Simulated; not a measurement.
# Ce (Ce, diamond): the cost of one run

Method: DFT, LDA (PW92), plane waves (420 eV) with PAW, scalar-relativistic.

### 1 The structure to begin with

It takes space group Fd-3m (No. 227, cubic). The conventional cell has a = 7.187 Å, b = 7.187 Å, c = 7.187 Å, α = 90.00°, β = 90.00°, γ = 90.00°. Ce (site symmetry -43m) is surrounded by 4 Ce at 3.11 Å.

Coordinates:

```cif
data_structure
_symmetry_space_group_name_H-M 'Fd-3m:1'
_symmetry_Int_Tables_number 227
_cell_length_a 7.1869
_cell_length_b 7.1869
_cell_length_c 7.1869
_cell_angle_alpha 90.000
_cell_angle_beta 90.000
_cell_angle_gamma 90.000
_cell_volume 371.21
loop_
_atom_site_label
_atom_site_type_symbol
_atom_site_symmetry_multiplicity
_atom_site_Wyckoff_symbol
_atom_site_fract_x
_atom_site_fract_y
_atom_site_fract_z
_atom_site_occupancy
Ce1 Ce 8 b 0.75000 0.75000 0.75000 1
```

### 2 Relax

The input, input.yaml:

```yaml
crystal:
  lattice:
    - [0.0, 3.5934252432, 3.5934252432]
    - [3.5934252432, 0.0, 3.5934252432]
    - [3.5934252432, 3.5934252432, 0.0]
  atoms:
    - { symbol: Ce, position: [0.125, 0.125, 0.125], spin: 1.0 }
    - { symbol: Ce, position: [0.875, 0.875, 0.875], spin: -1.0 }
hamiltonian:
  xc: lda
  pseudopotentials:
    kind: paw
    paw:
      Ce: "pseudopotentials/Ce.paw"
basis:
  ecutwfc: 420
  fft_grid_basis: typed
kpoints:
  mp_grid: { grid: [8, 8, 8], shift: [0, 0, 0] }
magnetization:
  spin_polarized: true
scf:
  occupations: { method: fermi_dirac, width: 0.05 }
relax:
  max_steps: 60
  f_tol: 0.01
  cell: {}
```

The run is started by

```bash
dft run input.yaml --threads 4 --pin off --max-ram 8192MiB --backend cpu --events-out ev --progress --plain --runs-dir out
```

**Question.** How long does this run take on 4 threads of Intel Xeon at 2.50GHz (Skylake/Cascade Lake), shared host, and how much memory does it need?

About 78 s, with a peak of 0.58 GiB.
